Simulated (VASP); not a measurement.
# Pb: convergence, relaxation of the cell

Pb, Fd-3m (no. 227), 2 atoms in the cell. PBEsol; PAW potentials Pb_d (PBE set). VASP 6.6.1. The cell is changed on purpose: volume scaled by 1.03.

Wanted: cell volume within 0.2 %; lattice lengths within 0.1 %; shortest distances from each atom, periodic images included within 0.005 Å.

What the run is for: cell.

Caution: a tighter EDIFF was faster here than the one chosen.

The series start from Plane-wave cutoff (eV): 360; Smearing width (eV): 0.1; k-point mesh: 8 × 8 × 8; Relaxation passes: 2; Ionic threshold (EDIFFG): -0.005; Electronic threshold (eV): 1e-6; Precision mode (PREC): Accurate; Relaxation algorithm: IBRION=2 POTIM=0.5. Each series keeps the choices made before it, and each single choice may use up half of a tolerance. Times cover all steps of a run.

## Plane-wave cutoff (eV)

| Plane-wave cutoff (eV) | Cell volume (Å³) | Lattice lengths, largest deviation against the largest value | Shortest distances from each atom, periodic images included, largest deviation (Å) |
|---|---|---|---|
| 240 | 80.81 | 0.66 % | 0.0197 |
| 280 | 81.86 | 0.23 % | 0.0069 |
| 310 | 81.03 | 0.57 % | 0.0170 |
| 360 | 81.58 | 0.35 % | 0.0103 |
| 420 | 82.43 | 0.001 % | 0.0000 |
| 500 | 82.28 | 0.063 % | 0.0019 |
| 620 (reference) | 82.43 | 0 % | 0.0000 |

Chosen: 620; the next looser run is off by more than half of the tolerance, so convergence isn't shown beyond this value.

## Smearing width (eV)

| Smearing width (eV) | Cell volume (Å³) | Lattice lengths, largest deviation against the largest value | Shortest distances from each atom, periodic images included, largest deviation (Å) | Time (s) |
|---|---|---|---|---|
| 0.4 | 82.37 | 0.026 % | 0.0008 | 76 |
| 0.3 | 82.35 | 0.032 % | 0.0009 | 77 |
| 0.2 | 82.39 | 0.018 % | 0.0005 | 81 |
| 0.15 | 82.42 | 0.0043 % | 0.0001 | 71 |
| 0.1 | 82.43 | 0.00061 % | 0.0000 | 74 |
| 0.05 (reference) | 82.43 | 0 % | 0.0000 | 72 |

Chosen: 0.4, the loosest value from which every tighter one stays within half of the tolerance.

These runs use the 8 × 8 × 8 mesh, and narrower widths need denser meshes.

## k-point mesh

| k-point mesh | Cell volume (Å³) | Lattice lengths, largest deviation against the largest value | Shortest distances from each atom, periodic images included, largest deviation (Å) | Time (s) |
|---|---|---|---|---|
| 3 × 3 × 3 | 87.71 | 2.1 % | 0.0630 | 26 |
| 4 × 4 × 4 | 84.33 | 0.78 % | 0.0232 | 36 |
| 5 × 5 × 5 | 83.16 | 0.31 % | 0.0092 | 33 |
| 6 × 6 × 6 | 82.64 | 0.1 % | 0.0030 | 45 |
| 8 × 8 × 8 | 82.37 | 0.011 % | 0.0003 | 76 |
| 9 × 9 × 9 (reference) | 82.4 | 0 % | 0.0000 | 84 |

Chosen: 8 × 8 × 8.

## Relaxation passes

| Relaxation passes | Cell volume (Å³) | Lattice lengths, largest deviation against the largest value | Shortest distances from each atom, periodic images included, largest deviation (Å) |
|---|---|---|---|
| 1 | 82.37 | 0 % | 0.0000 |
| 2 | 82.37 | 0 % | 0.0000 |
| 3 (reference) | 82.37 | 0 % | 0.0000 |

Chosen: 1.

## Ionic threshold (EDIFFG)

| Ionic threshold (EDIFFG) | Cell volume (Å³) | Lattice lengths, largest deviation against the largest value | Shortest distances from each atom, periodic images included, largest deviation (Å) | Time (s) |
|---|---|---|---|---|
| -0.05 | 82.17 | 0.034 % | 0.0010 | 50 |
| -0.02 | 82.37 | 0.045 % | 0.0014 | 64 |
| -0.01 | 82.37 | 0.045 % | 0.0014 | 61 |
| -0.005 | 82.37 | 0.045 % | 0.0014 | 56 |
| -0.002 (reference) | 82.26 | 0 % | 0.0000 | 79 |

Chosen: -0.002; the next looser run is off by more than half of the tolerance, so convergence isn't shown beyond this value.

## Electronic threshold (eV)

| Electronic threshold (eV) | Cell volume (Å³) | Lattice lengths, largest deviation against the largest value | Shortest distances from each atom, periodic images included, largest deviation (Å) | Time (s) |
|---|---|---|---|---|
| 0.0001 | 82.99 | 0.26 % | 0.0079 | 518 |
| 1e-5 | 82.29 | 0.015 % | 0.0005 | 104 |
| 1e-6 | 82.26 | 0.03 % | 0.0009 | 79 |
| 1e-7 (reference) | 82.33 | 0 % | 0.0000 | 68 |

Chosen: 1e-5.

The chosen value ran slower here than the next tighter one.

## Precision mode (PREC)

| Precision mode (PREC) | Cell volume (Å³) | Lattice lengths, largest deviation against the largest value | Shortest distances from each atom, periodic images included, largest deviation (Å) | Time (s) |
|---|---|---|---|---|
| Normal | 82.43 | 0.054 % | 0.0016 | 156 |
| Accurate (reference) | 82.29 | 0 % | 0.0000 | 104 |

Chosen: Accurate; the one before it in the list is off by more than half of the tolerance.

## Relaxation algorithm

| Relaxation algorithm | Cell volume (Å³) | Lattice lengths, largest deviation against the largest value | Shortest distances from each atom, periodic images included, largest deviation (Å) |
|---|---|---|---|
| IBRION=2 POTIM=0.5 | 82.29 | 0 % | 0.0000 |
| IBRION=2 POTIM=0.2 | 82.36 | 0.026 % | 0.0008 |
| IBRION=1 POTIM=0.5 | 82.54 | 0.1 % | 0.0030 |
| IBRION=1 POTIM=0.2 | 82.26 | 0.015 % | 0.0004 |

Chosen: IBRION=2 POTIM=0.5.

## All choices together

| Input | Cell volume (Å³) | Lattice lengths, largest deviation against the largest value | Shortest distances from each atom, periodic images included, largest deviation (Å) |
|---|---|---|---|
| the program's defaults (naive) | 82.81 | 0.19 % | 0.0057 |
| chosen settings | 82.29 | 0.02 % | 0.0006 |
| reference settings throughout | 82.34 | 0 % | 0.0000 |

The chosen settings stay within the tolerance of the reference run, but the reference itself isn't shown to be converged in: Plane-wave cutoff (eV), Ionic threshold (EDIFFG).

Values of the reference run: Lattice lengths: 4.883, 4.883, 4.883 Å; Shortest distances from each atom, periodic images included: 2.99, 2.99, 2.99, 2.99, 2.99, 2.99, 2.99, 2.99 Å.

## The input

INCAR.step1:
```
SYSTEM = Pb
GGA      = PS             ! functional
ISMEAR   = 1              ! smearing method
SIGMA    = 0.4            ! smearing width, eV
LWAVE    = .False.        ! write WAVECAR
LCHARG   = .False.        ! write CHGCAR
NSW      = 80             ! ionic steps
PREC     = Accurate       ! precision mode
LASPH    = .True.         ! aspherical terms in the spheres
LREAL    = .False.        ! projectors in reciprocal space
ALGO     = Normal         ! electronic algorithm
EDIFF    = 1E-5           ! SCF threshold, eV
NELM     = 120            ! most SCF steps
GGA_COMPAT= .False.      
IBRION   = 2              ! ionic algorithm
ISIF     = 3              ! what is computed and relaxed
EDIFFG   = -0.002         ! ionic threshold
NELMIN   = 4            
ENCUT    = 620            ! plane-wave cutoff, eV
POTIM    = 0.5            ! step
```

INCAR.step2, as INCAR.step1 but for:
```
- NSW = 80
- IBRION = 2
- ISIF = 3
- EDIFFG = -0.002
- NELMIN = 4
- POTIM = 0.5
+ ISIF = 2
```

KPOINTS:
```
Automatic mesh
0
Gamma
  8 8 8
  0 0 0
```

POSCAR.step1:
```
Pb
1.0
    0.0000000000      3.4730517755      3.4730517755
    3.4730517755      0.0000000000      3.4730517755
    3.4730517755      3.4730517755      0.0000000000
Pb
2
Direct
    0.2500000000      0.2500000000      0.2500000000
    0.0000000000      0.0000000000      0.0000000000
```

Commands (each step's output is kept before the next begins):
```
cat potpaw_PBE.64/Pb_d/POTCAR > POTCAR
cp INCAR.step1 INCAR
cp POSCAR.step1 POSCAR
mpirun -np 1 vasp_std > vasp.out
cp CONTCAR POSCAR
cp INCAR.step2 INCAR
mpirun -np 1 vasp_std > vasp.out
```

The chosen input took VASP 6.6.1 104 s on 1 core (Intel Xeon 6975P-C (Granite Rapids)), a shared host.

## An input that fails: cutoff far too low, on coarse grids (PREC = Low)

VASP's message: Orbital orthonormalization failed in the inversion of matrix LAPACK: Routine ZPOTRF failed! kpoint: 1 spin: 1 Possible solutions for this issue are: - Please check whether the atoms are too close to each other. - Decreasing POTIM might help during relaxations or MDs. - Deleting CHGCAR or WAVECAR if incompatible with the structure. - Try calculating without symmetrizing (ISYM = 0 or ISYM = -1). ….

Changes against the starting input:
```
(all steps)
- PREC = Accurate
- NELM = 120
- ENCUT = 360
+ PREC = Low
+ NELM = 52
+ ENCUT = 170
```
